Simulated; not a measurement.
## LaP: pressure and energy less free atoms against volume scale

Results calculated with an electronic-structure code, not measured. Periodic Kohn-Sham DFT of a crystal at fixed atoms, scaled to volume_scale times the given cell; pressure positive in compression, energy less spherical unpolarised free atoms, largest_vzz the field gradient of largest size among the nuclei.

The cell before it is scaled or strained (space group Fm-3m, No. 225):
```
CELL_PARAMETERS angstrom
0.00000 3.02610 3.02610
3.02610 0.00000 3.02610
3.02610 3.02610 0.00000
ATOMIC_POSITIONS crystal
La 0.00000 0.00000 0.00000
P 0.50000 0.50000 0.50000
```

Settings of every row: method all-electron LAPW; functional PBE; relativity scalar; k mesh 11x11x11; filling fermi-dirac; smearing width 0.08 eV; basis error target 0.25 meV/atom; nucleus gaussian.

Atom start moment: 0 on all atoms.

Limits: no spin-orbit coupling on heavy atoms; the cell comes from a prototype or a list of computed structures and needn't be the stable phase.

| row | volume scale | V (Å³/atom) | pressure (GPa) | energy less free atoms (eV/atom) |
| --- | --- | --- | --- | --- |
| 1 | 0.9405 | 26.062 | 5.021 | -6.6683 |
| 2 | 0.97 | 26.88 | ? | ? |
| 3 | 1 | 27.71 | 0.024 | -6.693 |
| 4 | 1.03 | 28.542 | -1.99 | -6.6878 |
| 5 | 1.06 | 29.373 | -3.724 | -6.6728 |

Question: what pressure and energy less free atoms should row 2 give?

Worked fit of pressure. Take u = (V_r/V)^(2/3) − 1 with V_r = 28.126 Å³ an atom, which is twice the finite (Eulerian) strain; such expansions in the strain, on which the Birch-Murnaghan equation of state is built, carry the rest volume and the bulk modulus. The shown rows have u = 0.05212, 0.00998, -0.00974, -0.02851. Least squares give pressure = −1.0211 + 102.253 × u + 262.25 × u² GPa; a straight line predicts inner rows, each left out in turn, worse (root mean square 0.26 against 0.0044 GPa). The rows lie off it by 0.000, -0.002, 0.002, -0.001. The pressure vanishes at u = 0.0097, or V = 27.72 Å³ an atom, and there the bulk modulus at fixed shape and fractions is B = −V dP/dV = (2/3)(1 + u) dP/du = 72.3 GPa. The withheld row has u = 0.03067, so the fit gives −1.0211 + 102.253 × (0.03067) + 262.25 × (0.03067)² = 2.362 GPa.

The calculation gave 2.361 GPa. The fit lies 0.001 GPa (0.011 % of the column's range) above it, one unit of the last digit.

Worked fit of energy less free atoms. Take u = (V_r/V)^(2/3) − 1 with V_r = 28.126 Å³ an atom, which is twice the finite (Eulerian) strain; such expansions in the strain, on which the Birch-Murnaghan equation of state is built, carry the rest volume and the bulk modulus. The shown rows have u = 0.05212, 0.00998, -0.00974, -0.02851. Least squares give energy less free atoms = −6.6917 − 0.2696 × u + 13.789 × u² eV/atom; a straight line predicts inner rows, each left out in turn, worse (root mean square 0.014 against 6e-05 eV/atom). All shown rows lie on it to the printed digit. Its lowest point lies at u = 0.0098, or V = 27.72 Å³ an atom, and the curvature there gives the bulk modulus at fixed shape and fractions, B = (4/9)(1 + u)² E″(u)/V = 72.2 GPa. The withheld row has u = 0.03067, so the fit gives −6.6917 − 0.2696 × (0.03067) + 13.789 × (0.03067)² = -6.6870 eV/atom.

The calculation gave -6.687 eV/atom. The fit meets it to the printed digit.

Cost: 5 timed runs behind this (inputs of 2 atoms) took 12 to 26 s of wall time each (median 13 s), on one thread of Arm Neoverse V1. Launch command: `dft run input.yaml --threads 1 --pin off --max-ram 2048MiB --backend cpu --events-out ev --progress --plain --runs-dir out`. The hosts were shared, and the program was a development build.
